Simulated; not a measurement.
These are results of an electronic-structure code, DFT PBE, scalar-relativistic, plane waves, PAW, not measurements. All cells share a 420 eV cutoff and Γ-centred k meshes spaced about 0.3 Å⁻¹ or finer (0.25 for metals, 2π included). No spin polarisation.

All energies are static (0 K, no zero-point motion).

Two forms of SrB3Pd2 were relaxed alike.

1. Space group Cm (No. 8), monoclinic, a = 5.674 Å, b = 7.554 Å, c = 4.239 Å, β = 106.9°. Around Sr lie 8 B at 2.86–2.98 Å, 4 Pd at 3.02–3.11 Å, 2 Pd at 3.30 Å, 1 B at 3.50 Å, 2 Pd at 3.64 Å and 2 Pd at 3.86 Å; B on a site of symmetry 1 is surrounded by 2 B at 1.65–1.72 Å, 1 Pd at 2.17 Å, 1 Pd at 2.35 Å, 3 Sr at 2.92–2.98 Å, 1 Pd at 3.00 Å and 1 Pd at 3.13 Å; B on a site of symmetry m has 2 B at 1.65 Å, 2 Pd at 2.14 Å, 2 Pd at 2.77 Å and 2 Sr at 2.86–2.92 Å; Pd has 2 B at 2.14–2.17 Å, 1 B at 2.35 Å, 1 B at 2.77 Å, 3 Pd at 2.95–2.96 Å, 1 B at 3.00 Å, 2 Sr at 3.02–3.11 Å, 2 B at 3.13–3.26 Å, 1 Sr at 3.30 Å, 1 Sr at 3.64 Å, 2 B at 3.70–3.75 Å and 1 Sr at 3.86 Å.

2. Space group Pmm2 (No. 25), orthorhombic, a = 3.041 Å, b = 4.094 Å, c = 6.909 Å. Sr is surrounded by 4 B at 2.96–3.06 Å, 2 Sr at 3.04 Å, 6 Pd at 3.17 Å and 2 B at 3.42–3.49 Å; B on its first site has 3 B at 1.71–1.79 Å, 2 Pd at 2.15 Å and 2 Sr at 2.96 Å; B on its second site has 3 B at 1.70–1.71 Å, 4 Pd at 2.56 Å, 2 B at 3.04 Å and 2 Sr at 3.06 Å; around B on its third site lie 4 B at 1.70–1.79 Å, 2 Pd at 2.28 Å, 4 Pd at 3.01 Å, 2 B at 3.04 Å and 2 Sr at 3.42–3.49 Å; Pd on its first site has 2 B at 2.28 Å, 4 B at 2.56 Å, 4 Pd at 3.01–3.04 Å and 2 Sr at 3.17 Å; 1 more site not described.

Question: Which is lower in energy, and by how much?

Answer: Cell 1 is lower, by 13 meV/atom. Cell 1 has space group Cm (No. 8), 14.5 Å³/atom and no gap on its mesh; cell 2 has space group Pmm2 (No. 25), 14.3 Å³/atom and no gap. Counting B atoms around Pd and Sr (those within 1.25 times the shortest such distance or 1.15 times the sum of covalent radii; a plus sign parts nearer from farther groups; a slash parts the counts of unlike sites), cell 1 has Sr 8+1, Pd 3 and cell 2 has Sr 4+2, Pd 2/2+4. Cell 1 holds B–B units of three or more atoms (shortest 1.65 Å); cell 2 holds B–B chains (shortest 1.70 Å). Both come from trial cells of a structure search, whose lowest cell (Cmmm, 12.6 Å³/atom) lies 130 meV/atom below the lower of the two.

For metals, differences of a few meV/atom aren't resolved. Trial moments fell under 0.15 μB along the way in Cm and Pmm2; another start might hold them. Cells relaxed within their symmetry can be saddle points. Some structure types and database cells were kept out of the candidates from the start, so a known form may be missing.

Wall time of the runs with 6 atoms in the input, where recorded: PBE single point (2 runs), 22 to 33 s each; PBE cell relaxation (3 runs), 57 s to 5.1 min each. They ran on one thread of Arm Neoverse V2. Launch command: `dft run input.yaml --threads 1 --pin off --max-ram 2560MiB --backend cpu --events-out ev --progress --plain --runs-dir out`. The times give a sense of scale, and aren't a controlled comparison. The hosts were shared, and the program was a development build.
